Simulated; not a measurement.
**KI: one run, from forces to fields**

One self-consistent run on KI (a known structure type filled with other elements, at an estimated volume), nothing relaxed, to see gap or metal, charges, bonding, and the stress on the cell.

All numbers below are computed with the unnamed code (DFT, HSE06, no spin polarisation, plane waves, PAW).

**The experiment to reproduce.**

A printed reference work, monograph reports, for a bulk crystal of KI: band gap 6.32 eV.

How close the calculation comes is told below.

### 1 The structure

The structure is cubic, space group Fm-3m (No. 225). Conventional cell: a = 7.273 Å, b = 7.273 Å, c = 7.273 Å, α = 90.00°, β = 90.00°, γ = 90.00°. K (site symmetry m-3m) has 6 I at 3.64 Å as nearest neighbours. I (site symmetry m-3m) has 6 K at 3.64 Å as nearest neighbours.

Coordinates:

```
K I
1.0
     0.00000    3.63652    3.63652
     3.63652    0.00000    3.63652
     3.63652    3.63652    0.00000
K I
1 1
Direct
  0.00000 0.00000 0.00000
  0.50000 0.50000 0.50000
```

### 2 Self-consistent run

Input file input.yaml:

```yaml
crystal:
  lattice:
    - [0.0, 3.636525, 3.636525]
    - [3.636525, 0.0, 3.636525]
    - [3.636525, 3.636525, 0.0]
  atoms:
    - { symbol: K, position: [0.0, 0.0, 0.0] }
    - { symbol: I, position: [0.5, 0.5, 0.5] }
  symmetry: { tolerance: 0.0003 }
kpoints:
  mp_grid: { grid: [3, 3, 3], shift: [0, 0, 0] }
magnetization:
  spin_polarized: false
scf:
  occupations: { method: cold, width: 0.0519 }
hamiltonian:
  pseudopotentials: { kind: paw }
  xc: hse06
basis:
  ecutwfc: 420
  fft_grid_basis: typed
output:
  forces: true
  stress: true
  eigenvalues: true
  bader: true
  populations: true
  elf: true
  write_potential: true
  volumetric_format: npy
  dos:
    e_range: [-12, 8]
    de: 0.05
    projected: { site_lists: { I: [I], K: [K] } }
```

Standard output:

```text
Warning: output.stress: scf.convergence.dr2_threshold = 1e-7 eV (the SCF's general default) is looser than the 2e-10 eV advised for a printed stress (1e-10 eV for each atom of the cell: 2). What an SCF threshold leaves in a stress goes as its square root, and in the free energy as the threshold itself, and one threshold admits the most on a small cell: of the crystals measured, under no hybrid functional and no lock of the moments, on runs that ended without the residual-converged pass, on stresses that held no estimate of that error, the worst erred by over 100 MPa in a component at 1e-7 eV an atom and by under 5 at 1e-10. Set scf.convergence.dr2_threshold to 2e-10 eV or tighter. The threshold is an SCF's pass mark: one that does not reach it within its budget of iterations ends unconverged, or closes short of it on a stop that the run arms, and scf.convergence.dr2_threshold's page says what that costs each kind of run
Warning: output.stress: scf.exx.energy_threshold = 1e-6 eV is looser than the 2e-8 eV advised for a stress under a hybrid functional (1e-8 eV for each atom of the cell: 2). Every SCF of the exchange loop can meet its threshold on dr2 while the loop round them stops early: no threshold on dr2 bounds what that leaves in the stress. Set scf.exx.energy_threshold to 2e-8 eV or tighter. The threshold is the loop's pass mark: a loop that does not reach it within its budget of cycles ends unconverged, and scf.exx.energy_threshold's page has the law
Warning: RAYON_NUM_THREADS=2 ignored (pool sized by the plan → 2); use --threads N
Engine: dft, x86_64-unknown-linux-gnu
Pseudopotentials: kind: paw
Pseudopotential: K, paw, valence charge 9, recommended cutoff 420 eV (normal), K.paw
Pseudopotential: I, paw, valence charge 17, recommended cutoff 420 eV (normal), I.paw
Functional definition: HSE06
  parameter a = 0.25
  parameter omega = 0.11/bohr
  exchange = pbe_x - a*pbe_x_sr(omega) + a*exact_x_sr(omega)
  correlation = pbe_c
Crystal: 2 atoms, lattice volume = 96.181 Å³
Basis set: ecut = 420 eV, 1893 PW (Γ), exchange–correlation on 72×72×72 points (8 copies of the dense FFT grid, shifted against one another)
Bands: 17, of which v1, the nominal top of the filled ones, is band 13 counted from 1 (12 counted from 0)
Symmetry: 48 space group operations
Space group: Fm-3m (ITA 225), of the structure as read, at distance tolerance 1.4e-3 Å
k-points: 4 of 27
Non-local potential: K, projectors of the file, l = 0: 3, l = 1: 2, l = 2: 2
Non-local potential: I, projectors of the file, l = 0: 2, l = 1: 2, l = 2: 2, l = 3: 2
PAW form: soft (Blöchl's): semilocal exchange-correlation on the pseudo side does not see the compensation charge
PAW frozen core: K, regenerated for the run's functional, and the local potential with it (the file was generated under x = pbe(κ = 0.804, μ = 0.2195149727645171), c = pbe(β = 0.06672455060314922))
PAW frozen core: I, regenerated for the run's functional, and the local potential with it (the file was generated under x = pbe(κ = 0.804, μ = 0.2195149727645171), c = pbe(β = 0.06672455060314922))
PAW one-centre angular grid: K, 110 points (default); XC on 64 Gauss nodes
PAW one-centre angular grid: I, 590 points (default); XC on 96 Gauss nodes
Initial density: superposition of atomic densities (neutral atoms: chi_scale 0, normalization atom), corrected by the library's trained network
Initial wavefunctions: pseudopotential atomic-orbital guess
Functional: x = pbe(κ = 0.804, μ = 0.2195149727645171), c = pbe(β = 0.06672455060314922), warm-up for x = pbe(κ = 0.804, μ = 0.2195149727645171) + 0.25 (exact − pbe) at short range (hse, ω = 0.20786987370883472 Å⁻¹), c = pbe(β = 0.06672455060314922); HSE06 as pw.x's `hse` composes it (authors' and Libxc's form: `xc: wpbeh`)
SCF iter   1: F=—  HF=-9053.686158 eV  |F-HF|=—  |Δ(HF+E_count)|=         —  Δρ=3.25e-4  dr2=6.82e-5  ethr=1.77e-3  ⟨swp⟩=3.0  Hψ=491  notcnv=0
preconditioner: auto → none  [insulator: Δε(μ)=3.767 eV  Ē_g=13.618 eV  σ=0.052 eV  W_gap=1.00  n_scr=14 (ndim 8)  ℏωp=14.2 eV  f_vac=0.183  D(μ)=0.00/eV (n_scr^D=0)]
SCF iter   2: F=-9053.686251 eV  HF=-9053.686231 eV  |F-HF|=2.02e-5  |Δ(HF+E_count)|=   7.30e-5  S|Δr|=    0.00e0  Δρ=1.02e-4  dr2=7.77e-6  ethr=2.62e-7  ⟨swp⟩=4.8  Hψ=228  notcnv=0  defer=1
SCF 1 stopped early in 2 iterations: F = -9053.686251 eV  dr2 = 7.77e-6
Initial density: handed on by an earlier stage of this run
Initial wavefunctions: those handed on with the density
Functional: x = pbe(κ = 0.804, μ = 0.2195149727645171) + 0.25 (exact − pbe) at short range (hse, ω = 0.20786987370883472 Å⁻¹), c = pbe(β = 0.06672455060314922); HSE06 as pw.x's `hse` composes it (authors' and Libxc's form: `xc: wpbeh`)
Exchange kernel: α = 0.2500, screened, ω = 0.2079 Å⁻¹, Wigner–Seitz truncation, v(0) = 1021.2424 eV·Å³, q-mesh 3×3×3, nearest image of the exchange supercell L = 15.43 Å, pair-density grid 20×20×20, without the augmentation charges, whose exchange is taken in its separable form by FFT convolution over the k-point mesh (sized by the pseudopotential files, 30×30×30 at the most), smooth part of the exact exchange by density-matrix convolution
Frozen-core exchange: fock
SCF iter   1: F=—  HF=-9059.413734 eV  |F-HF|=—  |Δ(HF+E_count)|=         —  Δρ=1.55e-3  dr2=2.59e-3  ethr=2.99e-7  ⟨swp⟩=11.0  Hψ=373  notcnv=0
preconditioner: auto → none  [insulator: Δε(μ)=4.753 eV  Ē_g=15.260 eV  σ=0.052 eV  W_gap=1.00  n_scr=14 (ndim 8)  ℏωp=14.2 eV  f_vac=0.183  D(μ)=0.00/eV (n_scr^D=0)]
SCF iter   2: F=—  HF=-9059.413238 eV  |F-HF|=—  |Δ(HF+E_count)|=   4.95e-4  S|Δr|=    0.00e0  Δρ=7.02e-4  dr2=4.93e-4  ethr=2.99e-7  ⟨swp⟩=4.2  Hψ=170  notcnv=0
SCF iter   3: F=—  HF=-9059.415397 eV  |F-HF|=—  |Δ(HF+E_count)|=   2.16e-3  S|Δr|=    0.00e0  Δρ=2.71e-4  dr2=7.88e-5  ethr=2.99e-7  ⟨swp⟩=4.5  Hψ=215  notcnv=0
iter 4 solved again at ethr=9.83e-9 eV; its pass at ethr=2.82e-7 eV (dr2=2.56e-6 eV) is discarded
SCF iter   4: F=—  HF=-9059.415397 eV  |F-HF|=—  |Δ(HF+E_count)|=   1.92e-7  S|Δr|=    0.00e0  Δρ=7.17e-5  dr2=4.43e-6  ethr=9.83e-9  ⟨swp⟩=3.2  Hψ=282  notcnv=0  defer=2
SCF iter   5: F=-9059.415422 eV  HF=-9059.415423 eV  |F-HF|=4.86e-7  |Δ(HF+E_count)|=   2.54e-5  S|Δr|=    0.00e0  Δρ=2.22e-5  dr2=3.34e-7  ethr=9.81e-9  ⟨swp⟩=4.5  Hψ=190  notcnv=0
SCF 2 stopped early in 5 iterations: F = -9059.415422 eV  dr2 = 3.34e-7
hybrid outer 1: dexx = +2.362e-3 eV, tail = 6.46e-6 eV
Exchange kernel: α = 0.2500, screened, ω = 0.2079 Å⁻¹, Wigner–Seitz truncation, v(0) = 1021.2424 eV·Å³, q-mesh 3×3×3, nearest image of the exchange supercell L = 15.43 Å, pair-density grid 20×20×20, without the augmentation charges, whose exchange is taken in its separable form by FFT convolution over the k-point mesh (sized by the pseudopotential files, 30×30×30 at the most), smooth part of the exact exchange by density-matrix convolution
Frozen-core exchange: fock
SCF iter   1: F=—  HF=-9059.415423 eV  |F-HF|=—  |Δ(HF+E_count)|=         —  Δρ=2.49e-5  dr2=3.18e-7  ethr=1.24e-7  ⟨swp⟩=6.5  Hψ=193  notcnv=0
preconditioner: auto → none  [insulator: Δε(μ)=4.759 eV  Ē_g=15.270 eV  σ=0.052 eV  W_gap=1.00  n_scr=14 (ndim 8)  ℏωp=14.2 eV  f_vac=0.196  D(μ)=0.00/eV (n_scr^D=0)]
SCF iter   2: F=—  HF=-9059.415423 eV  |F-HF|=—  |Δ(HF+E_count)|=   9.77e-8  S|Δr|=    0.00e0  Δρ=1.02e-5  dr2=3.29e-8  ethr=1.14e-9  ⟨swp⟩=3.2  Hψ=146  notcnv=0
SCF iter   3: F=-9059.415423 eV  HF=-9059.415423 eV  |F-HF|=3.97e-9  |Δ(HF+E_count)|=   8.28e-9  S|Δr|=    0.00e0  Δρ=1.59e-6  dr2=5.90e-9  ethr=1.17e-10  ⟨swp⟩=3.2  Hψ=165  notcnv=0
SCF 3 converged in 3 iterations: F = -9059.415423 eV  dr2 = 5.90e-9
  Residual-converged pass: ⟨swp⟩=3.0  Hψ=151  notcnv=0  max |occ|·‖R‖ = 2.4e-6 eV (tolerance 2.4e-6 eV)  dr2=6.00e-9  dr2_onsite=8.61e-10  max |Δocc| = 0.0e0
hybrid outer 2: dexx = +6.334e-8 eV, tail = 1.60e-8 eV, Δε = 2.29e-3 eV (about 1.40e-4 eV left of the loop's levels)
hybrid SCF converged: 2 outer / 8 inner (+2 warm-up), last move |dexx| = 6.33e-8 eV, tail = 1.60e-8 eV
Stability not checked: this state was not tested for a lower state beside it, because the functional holds exact exchange (a hybrid, or Hartree-Fock), whose exchange loop this test does not read (fock_operator; see scf.lower_state_search)
Free energy (F): -9059.415423 eV
Frozen-core exchange: fock
Harris-Foulkes:  -9059.415423 eV  (|F-HF|=3.97e-9)
Internal energy: -9059.415423 eV  (E = F + TS)
E sigma→0 (E₀):  -9059.415423 eV
Fermi energy:    3.327231 eV
Step filling:    the computed levels leave a gap of 4.7583 eV = 91.7 smearing widths at the electron count; against every level under it full and every level over it empty, smearing changes F+E_penalty+E_count by +0.00e0 meV and its σ→0 estimate by +0.00e0 meV
--- Per-component energies (eV) ---
  E_band       = -591.756812
  E_kinetic    = 442.271170
  E_local      = -2930.565988  (includes V_loc(G=0)·N_el)
  E_nonlocal   = -77.868275
  E_hartree    = 1384.358853
  E_xc         = -211.208062
  E_vxc        = -233.708144  (∫ρ·V_xc dr)
  E_exx        = -74.263496  (= α·E_x^exact, valence–valence)
  E_paw        = -5582.220943  (= ΣΔE_a)
  E_vpaw       = -412.079456  (= ΣTr[D̂ρ^β])
  E_aug_tail   = -0.000020  (compensation charges beyond the density's cutoff)
  E_ewald      = -2009.420015
  E_core_change = -0.498648  (= ΣΔE_core)
  E_smearing   = -0.000000  (= −TS)
  E_closure    = 0.000001  (closes the sum)
  Σ components = -9059.415423   (vs F -9059.415423, Δ=1.82e-12)
--- Forces (eV/Å), atoms counted from 1 ---
  atom   1  K     -0.00000000     0.00000000    -0.00000000
  atom   2  I      0.00000000    -0.00000000    -0.00000000
  max |Σ_I F_I| component: 3.46e-29 eV/Å
--- Stress (GPa, compression-positive) ---
       -0.491716      -0.000000       0.000000
        0.000000      -0.491716      -0.000000
       -0.000000      -0.000000      -0.491716
  P = ⅓ Tr σ = -0.4917 GPa (-4.917 kbar)
--- Band table (eV) ---
  k-point 0: bands = ["-44.0419", "-44.0419", "-44.0395", "-44.0395", "-44.0395", "-30.0644", "-12.1898", "-12.1898", "-12.1898", "-10.3309", "0.9114", "0.9114", "0.9114", "5.6697", "8.5592", "8.5592", "8.5592"]
  k-point 1: bands = ["-44.0418", "-44.0418", "-44.0395", "-44.0395", "-44.0395", "-30.0635", "-12.2641", "-12.1905", "-12.1905", "-10.1696", "-0.0300", "0.6972", "0.6972", "7.0889", "8.8098", "9.4879", "9.4879"]
  k-point 2: bands = ["-44.0419", "-44.0418", "-44.0395", "-44.0395", "-44.0395", "-30.0631", "-12.2289", "-12.1995", "-12.1995", "-10.2035", "0.0611", "0.6433", "0.6433", "7.2280", "7.4169", "9.7425", "9.9908"]
  k-point 3: bands = ["-44.0418", "-44.0418", "-44.0395", "-44.0395", "-44.0395", "-30.0628", "-12.2441", "-12.2125", "-12.1955", "-10.1504", "0.0932", "0.2223", "0.5798", "7.8699", "8.7399", "8.9986", "10.1231"]
--- Löwdin populations: 2 sites ---
  site symbol       q [e]
     0      K      8.2834
     1      I     17.6764
  spilling = 0.001548 (of n_electrons = 26.000000)
--- Bader charges: 2 sites ---
  site symbol  charge [e]  shift [e]
     0      K      0.8492     0.0000
     1      I     -0.8492     0.0000
  estimated error of the sums over rays = 6.7e-5 e
```

It took 13 s on 2 threads of an x86-64 CPU, shared host; peak memory 0.67 GiB.

### 3 How far from equilibrium

All forces vanish by the symmetry of the sites.

Diagonalising the stress gives -0.49, -0.49, -0.49 GPa, so P = -0.49 GPa (positive in compression).

### 4 Density of states

Counts of states in windows (eV from the Fermi level; tetrahedra), total and projected:

| from | to | total | I p | K s |
| --- | --- | --- | --- | --- |
| -3.5 | -3.0 | 2.21 | 2.00 | 0.19 |
| -3.0 | -2.5 | 3.73 | 3.68 | 0.00 |
| -2.5 | -2.0 | 0.06 | 0.06 | 0.00 |
| -2.0 | -1.5 | 0.00 | 0.00 | 0.00 |
| -1.5 | -1.0 | 0.00 | 0.00 | 0.00 |
| -1.0 | -0.5 | 0.00 | 0.00 | 0.00 |
| -0.5 | 0.0 | 0.00 | 0.00 | 0.00 |
| 0.0 | 0.5 | 0.00 | 0.00 | 0.00 |
| 0.5 | 1.0 | 0.00 | 0.00 | 0.00 |
| 1.0 | 1.5 | 0.00 | 0.00 | 0.00 |
| 1.5 | 2.0 | 0.00 | 0.00 | 0.00 |
| 2.0 | 2.5 | 0.00 | 0.00 | 0.00 |
| 2.5 | 3.0 | 0.02 | 0.00 | 0.02 |
| 3.0 | 3.5 | 0.11 | 0.00 | 0.06 |

On the mesh the valence top lies at -2.42 eV and the conduction bottom at 2.34 eV on this scale.

### 5 Charges

Gathered by element (positive charge: electrons given up): Löwdin charges also hold the electrons that the projection spills.

| element | atoms | Bader charge (e) | Bader volume (Å³) | Löwdin charge (e) |
| --- | --- | --- | --- | --- |
| K | 1 | +0.85 | 25.0 | +0.72 |
| I | 1 | -0.85 | 68.0 | -0.68 |

### 6 Maps of the fields

Maps in the plane spanned by b and c at height 0.500 along a (axes of the input's cell), one cell: b runs left to right (16 points from zero), c bottom to top (16 points), 60° apart. Near the nuclei they are pseudo-fields.

Valence density. Ten steps from '0' (0.01 e/Å³) to '9' (19.10 e/Å³), finer at the low end (step k begins (100^(k/10) - 1)/99 of the way up):
```
0000000000000000
0000000000000000
0000111100000000
0001222221000000
0001233332100000
0001235763210000
0001237997321000
0000236999632000
0000123799732100
0000012367532100
0000001233332100
0000000122222100
0000000001111000
0000000000000000
0000000000000000
0000000000000000
```

ELF. Values, 16 rows by 16 columns:
```
0.02 0.07 0.21 0.38 0.46 0.46 0.38 0.21 0.07 0.02 0.01 0.01 0.02 0.02 0.01 0.01
0.05 0.21 0.47 0.63 0.69 0.71 0.69 0.63 0.47 0.21 0.05 0.01 0.01 0.00 0.01 0.01
0.10 0.38 0.63 0.74 0.79 0.80 0.80 0.79 0.74 0.63 0.38 0.10 0.02 0.00 0.00 0.02
0.12 0.46 0.69 0.79 0.79 0.74 0.72 0.74 0.79 0.79 0.69 0.46 0.12 0.02 0.01 0.02
0.10 0.46 0.71 0.80 0.74 0.66 0.62 0.62 0.66 0.74 0.80 0.71 0.46 0.10 0.01 0.01
0.05 0.38 0.69 0.80 0.72 0.62 0.49 0.39 0.49 0.62 0.72 0.80 0.69 0.38 0.05 0.01
0.02 0.21 0.63 0.79 0.74 0.62 0.39 0.16 0.16 0.39 0.62 0.74 0.79 0.63 0.21 0.02
0.01 0.07 0.47 0.74 0.79 0.66 0.49 0.16 1.00 0.16 0.49 0.66 0.79 0.74 0.47 0.07
0.02 0.02 0.21 0.63 0.79 0.74 0.62 0.39 0.16 0.16 0.39 0.62 0.74 0.79 0.63 0.21
0.05 0.01 0.05 0.38 0.69 0.80 0.72 0.62 0.49 0.39 0.49 0.62 0.72 0.80 0.69 0.38
0.10 0.01 0.01 0.10 0.46 0.71 0.80 0.74 0.66 0.62 0.62 0.66 0.74 0.80 0.71 0.46
0.12 0.02 0.01 0.02 0.12 0.46 0.69 0.79 0.79 0.74 0.72 0.74 0.79 0.79 0.69 0.46
0.10 0.02 0.00 0.00 0.02 0.10 0.38 0.63 0.74 0.79 0.80 0.80 0.79 0.74 0.63 0.38
0.05 0.01 0.01 0.00 0.01 0.01 0.05 0.21 0.47 0.63 0.69 0.71 0.69 0.63 0.47 0.21
0.02 0.01 0.01 0.02 0.02 0.01 0.01 0.02 0.07 0.21 0.38 0.46 0.46 0.38 0.21 0.07
0.01 0.02 0.05 0.10 0.12 0.10 0.05 0.02 0.01 0.02 0.05 0.10 0.12 0.10 0.05 0.02
```

Atoms within 0.2 Å of the plane, in fractions of b and c: I at (0.50, 0.50).

Along short contacts, where the density is least:

| contact | length (Å) | minimum at (fraction) | density (e/Å³) | ELF |
| --- | --- | --- | --- | --- |
| K1–I2 | 3.636 | 0.45 | 0.052 | 0.04 |

```
fraction   K1–I2
     0.2    1.58
     0.3   0.265
     0.4  0.0593
     0.5  0.0738
     0.6   0.196
     0.7   0.545
     0.8    1.65
```

(Smooth valence density in e/Å³ at fractions of each contact.)

### 7 Results

| quantity | value |
| --- | --- |
| largest force | 0.000 eV/Å |
| pressure | -0.5 GPa |
| formation energy (elements from separate runs) | -1.63 eV/atom |
| gap (mesh) | 4.76 eV, direct |
| Bader charges | K +0.85, I -0.85 e |

What this shows: There is a gap of 4.76 eV, direct at the points sampled; within 0.7 eV of the edges the states project mainly on I p (99 %) below and K s (68 %) and I s (13 %) above. Spin-orbit coupling is left out, and with elements this heavy it can move the gap by tenths of an eV. K loses most charge (+0.85 e on average) and I gains most (-0.85 e). At the density minimum between K and I (3.64 Å) the ELF is 0.04 and the density 0.05 e/Å³, a closed-shell (ionic or weak) contact. Set against separate runs on the elements (K bcc, solid I2 (Cmce)), it forms at -1.63 eV per atom, which says nothing yet of rival compounds.

Against the measured gap of KI, 6.32 eV (a printed reference work, monograph), the calculated 4.76 eV is off by -24.7 %. The calculation is for zero temperature, without spin-orbit coupling, at a pressure of -0.5 GPa, and reads a Kohn-Sham gap on the points sampled.

Caveats: hybrid functional on a coarse k mesh, so gap or metal on the mesh may not be true; the exchange threshold is loose for a stress; the SCF threshold is loose for a stress.
